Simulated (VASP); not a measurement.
# CdTe: band gap, by functional

CdTe, F-43m (no. 216), 2 atoms in the cell.

| Functional | Gap, path and mesh (eV) | Direct gap, path and mesh (eV) | Gap on the mesh (eV) | c of the potential (pure number) |
|---|---|---|---|---|
| mBJ (c = 1.0) | 1.08 | 1.08 | 1.08 | 1.000 |
| mBJ (c = 1.1) | 1.40 | 1.40 | 1.40 | 1.100 |
| mBJ (c = 1.2) | 1.75 | 1.75 | 1.75 | 1.200 |
| mBJ (c = 1.3) | 2.13 | 2.13 | 2.13 | 1.300 |
| mBJ (c = 1.45) | 2.76 | 2.76 | 2.76 | 1.450 |
| mBJ (c = 1.6) | 3.48 | 3.48 | 3.48 | 1.600 |

Limits: Spin-orbit coupling is left out, and with elements this heavy it changes the gap.

## Input of the first row

INCAR.step1:
```
SYSTEM = CdTe
  PREC = Accurate
  ENCUT = 520
  EDIFF = 1E-5
  ISMEAR = 0
  SIGMA = 0.02
  LREAL = .False.
  LASPH = .True.
  GGA_COMPAT = .False.
  ALGO = Normal
  NELM = 150
  ISIF = 2
  LWAVE = .True.
  LCHARG = .False.
  GGA = PE
  NBANDS = 16
  KPAR = 2
```

INCAR.step2, as INCAR.step1 but for:
```
- EDIFF = 1E-5
- NELM = 150
- ISIF = 2
- LWAVE = .True.
- GGA = PE
+ EDIFF = 1E-6
+ NELM = 300
+ ISIF = 0
+ LWAVE = .False.
+ ISTART = 1
+ METAGGA = MBJ
+ CMBJ = 1.0
+ LMIXTAU = .True.
```

KPOINTS:
```
k-points
0
Gamma
  6 6 6
```

KPOINTS_OPT:
```
path GXWKGLUWLK,UX
10
line-mode
reciprocal
 0.0000000000  0.0000000000  0.0000000000  G
 0.5000000000  0.0000000000  0.5000000000  X

 0.5000000000  0.0000000000  0.5000000000  X
 0.5000000000  0.2500000000  0.7500000000  W

 0.5000000000  0.2500000000  0.7500000000  W
 0.3750000000  0.3750000000  0.7500000000  K

 0.3750000000  0.3750000000  0.7500000000  K
 0.0000000000  0.0000000000  0.0000000000  G

 0.0000000000  0.0000000000  0.0000000000  G
 0.5000000000  0.5000000000  0.5000000000  L

 0.5000000000  0.5000000000  0.5000000000  L
 0.6250000000  0.2500000000  0.6250000000  U

 0.6250000000  0.2500000000  0.6250000000  U
 0.5000000000  0.2500000000  0.7500000000  W

 0.5000000000  0.2500000000  0.7500000000  W
 0.5000000000  0.5000000000  0.5000000000  L

 0.5000000000  0.5000000000  0.5000000000  L
 0.3750000000  0.3750000000  0.7500000000  K

 0.6250000000  0.2500000000  0.6250000000  U
 0.5000000000  0.0000000000  0.5000000000  X
```

POSCAR:
```
CdTe
1.0
    0.0000000000      3.2050000000      3.2050000000
    3.2050000000      0.0000000000      3.2050000000
    3.2050000000      3.2050000000      0.0000000000
Te Cd
1 1
Direct
    0.7500000000      0.7500000000      0.7500000000
    0.0000000000      0.0000000000      0.0000000000
```

Commands (each step's output is kept before the next begins):
```
cat potpaw_PBE.64/Te/POTCAR potpaw_PBE.64/Cd/POTCAR > POTCAR
cp INCAR.step1 INCAR
mpirun -np 2 vasp_std > vasp.out
cp INCAR.step2 INCAR
mpirun -np 2 vasp_std > vasp.out
```

Changes of the last row against the first:
```
(step 2)
- CMBJ = 1.0
+ CMBJ = 1.6
```

VASP 6.6.1 took 31 s on 2 cores (Intel Xeon 6975P-C (Granite Rapids)), a shared host.
